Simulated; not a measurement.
Method: DFT PBE, scalar-relativistic, plane waves, PAW. All cells share a 420 eV cutoff and Γ-centred k meshes spaced at most about 0.3 Å⁻¹ (about 0.25 or finer for metals, 2π included). No spin polarisation in the final relaxations.

All energies are static (0 K, no zero-point motion).

Two relaxed structures of AlCu3:

A. Space group R-3m (No. 166), trigonal, a = 8.228 Å, c = 2.596 Å. Al is surrounded by 6 Cu at 2.53 Å, 2 Al at 2.60 Å and 6 Cu at 2.94 Å; Cu has 2 Al at 2.53 Å, 6 Cu at 2.53–2.60 Å, 2 Al at 2.94 Å and 4 Cu at 2.94 Å.

B. Space group P-6m2 (No. 187), hexagonal, a = 2.680 Å, c = 8.234 Å. Al has 6 Cu at 2.58 Å and 6 Al at 2.68 Å; Cu on a site of symmetry 3m has 9 Cu at 2.57–2.68 Å and 3 Al at 2.58 Å; Cu on a site of symmetry -6m2 has 12 Cu at 2.57–2.68 Å.

**Question.** Which would you expect to be lower, and how large is the difference?

**Answer.** A is lower, by 45 meV/atom. A has Al and Cu ordered on bcc sites, space group R-3m (No. 166), 12.7 Å³/atom and no gap on its mesh; B has Al and Cu ordered on hcp sites, space group P-6m2 (No. 187), 12.8 Å³/atom and no gap. Counting all near atoms (those within 1.25 times the shortest distance at each site; a plus sign parts nearer from farther groups), A has Al 8+6, Cu 8+6 and B has Al 12, Cu 12. Both come from invented guesses.

Cells relaxed within their symmetry can be saddle points.

Time and hardware: of two of the runs behind this (PBE cell relaxation; inputs of 4 atoms), the shorter took 69 s of wall time and the longer 2 min, on one thread of Intel Xeon 6975P-C (Granite Rapids). Launch command: `dft run input.yaml --threads 1 --pin off --max-ram 2560MiB --backend cpu --events-out ev --progress --plain --runs-dir out`. The hosts were shared, so the times are rough. The program was a development build.
